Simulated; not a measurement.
The cell below belongs to a search over invented structures; it isn't taken from experiment.

Input and command of a plane-wave DFT calculation:

```yaml
crystal:
  lattice:
    - [3.0714361853, 1.7732945084, 5.1457147567]
    - [-3.0714361853, 1.7732945084, 5.1457147567]
    - [0.0, -3.5465890168, 5.1457147567]
  atoms:
    - { symbol: Sn, position: [0.5, 0.5, 0.5] }
    - { symbol: Sn, position: [0.0, 0.0, 0.0] }
    - { symbol: F, position: [0.2090248279, 0.7262836082, 0.3372082881] }
    - { symbol: F, position: [0.7909751721, 0.2737163918, 0.6627917119] }
    - { symbol: F, position: [0.7262836082, 0.3372082881, 0.2090248279] }
    - { symbol: F, position: [0.2737163918, 0.6627917119, 0.7909751721] }
    - { symbol: F, position: [0.3372082881, 0.2090248279, 0.7262836082] }
    - { symbol: F, position: [0.6627917119, 0.7909751721, 0.2737163918] }
basis:
  ecutwfc: 420
kpoints:
  mp_grid: { grid: [6, 6, 6] }
hamiltonian:
  xc: pbe
scf:
  occupations: { method: gaussian, width: 0.02 }
output:
  forces: true
  stress: true
  eigenvalues: true
relax:
  adjacent_minimum: "off"
  f_tol: 0.01
  max_steps: 30
  cell: { stress_tol: 0.1, fix: [volume] }
```

```bash
dft run input.yaml --threads 1 --pin off --max-ram 2560MiB --backend cpu --events-out ev --progress --plain --runs-dir out
```

Processor: Intel(R) Xeon(R) Processor @ 2.70GHz, 1 thread, on a host shared with other jobs.

**Question.** Estimate time, memory and problem size.

**Answer.** About 85 s, peak memory 0.57 GiB. It solves 43 bands at 40 k points (after reduction by symmetry) with about 3311 plane waves, in 35 SCF iterations over 6 ionic steps.
